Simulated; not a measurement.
The structure comes from a relaxation in the same program, started in the CdI2 type, and has space group P-3m1. Whether it is a known phase or the ground state wasn't checked.

An input for TiI2 and the output that it gave: DFT, PBE, all-electron LAPW, scalar-relativistic.

```yaml
crystal:
  lattice:
    - [3.8528817786, 0.0, 0.0]
    - [-1.9264408893, 3.336693498, 0.0]
    - [0.0, 0.0, 7.8257498762]
  atoms:
    - { symbol: Ti, position: [0.0, 0.0, 0.0] }
    - { symbol: I, position: [0.3333333333, 0.6666666667, 0.2250113285] }
    - { symbol: I, position: [0.6666666667, 0.3333333333, 0.7749886715] }
kpoints:
  mp_grid: { grid: [12, 12, 7] }
  band_path:
    path:
      - [0.0, 0.0, 0.0]
      - [0.5, 0.0, 0.0]
      - [0.3333333333, 0.3333333333, 0.0]
      - [0.0, 0.0, 0.0]
      - [0.0, 0.0, 0.5]
      - [0.5, 0.0, 0.5]
      - [0.3333333333, 0.3333333333, 0.5]
      - [0.0, 0.0, 0.5]
      - [0.5, 0.0, 0.5]
    npoints: 8
scf:
  occupations: { method: fermi_dirac, width: 0.05 }
hamiltonian:
  xc: pbe
  pseudopotentials: { kind: all_electron, lapw: { basis_error: 0.001 } }
output:
  forces: true
  stress: true
  eigenvalues: true
  fatbands: true
  populations: true
  dos: { projected: true, de: 0.2, e_range: [-14, 8] }
```

Output:

```
Ti: projections on atomic orbitals take those of the free atom 1s2 2s2 2p6 3s2 3p6 3d2 4s2, of charge +0.00 (hamiltonian.pseudopotentials.projection_atoms)
I: projections on atomic orbitals take those of the free atom 1s2 2s2 2p6 3s2 3p6 3d10 4s2 4p6 4d10 5s2 5p5, of charge +0.00 (hamiltonian.pseudopotentials.projection_atoms)
LAPW: plane waves up to 7.645 Å⁻¹, error target 1.0e-3 eV per atom; small_component_spin mean_spin; Ti in spheres of 1.393 Å, 12 of its electrons in bands, Dirac shells []; I in spheres of 1.444 Å, 25 of its electrons in bands, Dirac shells []
Engine: dft
Pseudopotentials: kind: all_electron
Pseudopotential: Ti, LAPW, valence charge 12, Koelling and Harmon's equation, gaussian nucleus
Pseudopotential: I, LAPW, valence charge 25, Koelling and Harmon's equation, gaussian nucleus
Functional definition: PBE
  parameter kappa = 0.804
  parameter beta = 0.06672455060314922
  exchange = pbe_x(kappa = kappa, mu = beta*pi^2/3)
  correlation = pbe_c(beta = beta)
Crystal: 3 atoms, lattice volume = 100.607 Å³
Basis set: ecut = 222.68135196332847 eV, 775 PW (Γ), exchange–correlation at level 2
Bands: 38, of which v1, the nominal top of the filled ones, is band 31 counted from 1 (30 counted from 0)
Symmetry: 12 space group operations
Space group: P-3m1 (ITA 164), of the structure as read, at distance tolerance 4.7e-5 Å
k-points: 112 of 1008
Non-local potential: Ti, projectors of the file, none
Non-local potential: I, projectors of the file, none
Initial density: superposition of atomic densities (chi_scale 0.1, normalization cell, long waves kept (reshape's long-wave potential 0.35 eV rms))
Initial wavefunctions: plane waves of lowest kinetic energy (no species holds an atomic orbital)
Functional: x = pbe(κ = 0.804, μ = 0.2195149727645171), c = pbe(β = 0.06672455060314922)
iter 1 solved again at ethr=3.47e-3 eV; its pass at ethr=1.00e-1 eV (dr2=2.15e0 eV) is discarded
SCF iter   1: F=—  HF=-410519.312911 eV  |F-HF|=—  |Δ(HF+E_count)|=         —  Δρ=1.89e-2  dr2=2.15e0  ethr=3.47e-3  ⟨swp⟩=2.0  Hψ=27951  notcnv=0
preconditioner: auto → LDOS  [metal: Δε(μ)=0.026 eV  Ē_g=8.259 eV  σ=0.050 eV  W_gap=0.13  n_scr=36 (ndim 8)  ℏωp=15.7 eV  f_vac=0.199  D(μ)=2.86/eV (n_scr^D=22)  β→1.0]
SCF iter   2: F=—  HF=-410519.185723 eV  |F-HF|=—  |Δ(HF+E_count)|=   1.27e-1  Δρ=1.42e-2  dr2=1.00e0  ethr=3.47e-3  ⟨swp⟩=3.1  Hψ=14007  notcnv=0
iter 3 solved again at ethr=8.74e-5 eV; its pass at ethr=1.62e-3 eV (dr2=5.42e-2 eV) is discarded
SCF iter   3: F=—  HF=-410518.950002 eV  |F-HF|=—  |Δ(HF+E_count)|=   2.36e-1  Δρ=3.40e-3  dr2=5.39e-2  ethr=8.74e-5  ⟨swp⟩=2.0  Hψ=22234  notcnv=0
SCF iter   4: F=—  HF=-410518.937164 eV  |F-HF|=—  |Δ(HF+E_count)|=         —  Δρ=1.38e-3  dr2=3.83e-3  ethr=8.69e-5  ⟨swp⟩=2.0  Hψ=12998  notcnv=0
the basis was enlarged: its passes take 506.3 KiB over the memory plan, 1 of 1 planned eigensolver slots
SCF iter   5: F=—  HF=-410518.936658 eV  |F-HF|=—  |Δ(HF+E_count)|=   5.06e-4  Δρ=6.10e-4  dr2=4.34e-4  ethr=6.18e-6  ⟨swp⟩=2.0  Hψ=12664  notcnv=0
SCF iter   6: F=—  HF=-410518.936629 eV  |F-HF|=—  |Δ(HF+E_count)|=   2.88e-5  Δρ=2.11e-4  dr2=5.89e-5  ethr=7.00e-7  ⟨swp⟩=2.0  Hψ=12662  notcnv=0
SCF iter   7: F=—  HF=-410518.936629 eV  |F-HF|=—  |Δ(HF+E_count)|=   3.88e-8  Δρ=2.17e-5  dr2=4.78e-7  ethr=9.50e-8  ⟨swp⟩=2.4  Hψ=12735  notcnv=0
SCF iter   8: F=-410518.936629 eV  HF=-410518.936629 eV  |F-HF|=5.72e-8  |Δ(HF+E_count)|=   3.17e-7  Δρ=7.14e-6  dr2=3.31e-8  ethr=7.71e-10  ⟨swp⟩=3.0  Hψ=13469  notcnv=0
SCF 1 converged in 8 iterations: F = -410518.936629 eV  dr2 = 3.31e-8
NSCF: frozen V_eff on 65 k-points
SCF converged after 8 iterations
Free energy (F): -410518.936629 eV
Harris-Foulkes:  -410518.936629 eV  (|F-HF|=5.72e-8)
Internal energy: -410518.909711 eV  (E = F + TS)
E sigma→0 (E₀):  -410518.923170 eV
Entropy (-TS):   -0.026918 eV (-8.973 meV/atom)
Fermi energy:    9.925518 eV
--- Per-component energies (eV) ---
  E_band       = -2934.041462
  E_kinetic    = 433346.286216
  E_xc         = -11030.018390
  E_electrostatic = -832835.177537  (all electrons and nuclei)
  E_smearing   = -0.026918  (= −TS)
  E_closure    = 0.000000  (closes the sum)
  E_atoms      = -410507.378095  (free atoms, spherical and without spin; not in F)
  Σ components = -410518.936629   (vs F -410518.936629, Δ=0.00e0)
  Basis errors (estimates in eV, not in F): energy 4.3e-4 per atom: plane waves 3.8e-4 (2.1e-4 summed), levels above the bands 1.4e-45, relativity 3.9e-8, radial functions 5.1e-5, core shells 7.5e-8; eigenvalues (radial functions only) 1.6e-6; not estimated: angular momenta, meshes, grids; target (lapw.basis_error) 1.0e-3; muffin-tin radii Ti 1.393 Å, I 1.444 Å
--- Forces (eV/Å), atoms counted from 1 ---
  atom   1  Ti    -0.00000000     0.00000000     0.00000000
  atom   2  I      0.00000000    -0.00000000    -0.00006371
  atom   3  I      0.00000000     0.00000000     0.00006371
  max |Σ_I F_I| component: 5.78e-19 eV/Å
--- Stress (GPa, compression-positive) ---
        0.005084       0.000000      -0.000000
        0.000000       0.005084      -0.000000
       -0.000000      -0.000000       0.047653
  P = ⅓ Tr σ = 0.0193 GPa (0.193 kbar)
--- Band table (eV; the first three rows and the last of 112) ---
  k-point 0: bands = ["-166.7308", "-166.7308", "-113.7258", "-113.7258", "-113.7227", "-113.7227", "-113.7227", "-113.7227", "-47.7927", "-36.5273", "-36.5273", "-36.5272", "-36.5272", "-36.5219", "-36.5216", "-36.5180", "-36.5180", "-36.5178", "-36.5178", "-24.1057", "-24.1057", "-24.0194", "-5.0404", "-4.4969", "3.6820", "6.4826", "6.5877", "6.5877", "7.8242", "7.8242", "9.6232", "9.8031", "9.8031", "11.3354", "11.3354", "12.3006", "13.4176", "16.0421"]
  k-point 1: bands = ["-166.7308", "-166.7308", "-113.7258", "-113.7258", "-113.7227", "-113.7227", "-113.7227", "-113.7227", "-47.7927", "-36.5273", "-36.5273", "-36.5272", "-36.5272", "-36.5219", "-36.5216", "-36.5180", "-36.5180", "-36.5178", "-36.5178", "-24.1057", "-24.1057", "-24.0194", "-5.0332", "-4.5065", "3.7401", "6.3429", "6.5898", "6.5898", "7.8198", "7.8198", "9.6771", "9.8028", "9.8028", "11.3418", "11.3418", "12.4800", "13.4288", "15.8690"]
  k-point 2: bands = ["-166.7308", "-166.7308", "-113.7258", "-113.7258", "-113.7227", "-113.7227", "-113.7227", "-113.7227", "-47.7927", "-36.5273", "-36.5273", "-36.5272", "-36.5272", "-36.5219", "-36.5216", "-36.5180", "-36.5180", "-36.5178", "-36.5178", "-24.1057", "-24.1057", "-24.0194", "-5.0159", "-4.5291", "3.8890", "6.0301", "6.5943", "6.5943", "7.8099", "7.8099", "9.7743", "9.8021", "9.8021", "11.3562", "11.3562", "12.9799", "13.4555", "15.3918"]
  k-point 111: bands = ["-166.7308", "-166.7308", "-113.7258", "-113.7258", "-113.7227", "-113.7227", "-113.7227", "-113.7227", "-47.7905", "-36.5275", "-36.5274", "-36.5274", "-36.5270", "-36.5203", "-36.5203", "-36.5168", "-36.5167", "-36.5167", "-36.5167", "-24.1298", "-24.1298", "-24.0094", "-3.9351", "-3.9351", "4.3143", "4.4888", "4.4888", "5.1020", "5.8269", "5.8269", "10.2742", "10.2742", "10.3601", "11.4247", "11.4247", "13.8955", "14.0967", "14.0967"]
--- Löwdin populations: 3 sites ---
  site symbol       q [e]
     0     Ti     21.5616
     1      I     53.1100
     2      I     53.1100
  spilling = 0.001706 (of n_electrons = 128.000000)
```

Run time: the run behind this (3 atoms in its input) took 1.7 min (wall time) on one thread (processor not recorded). The program was a development build.
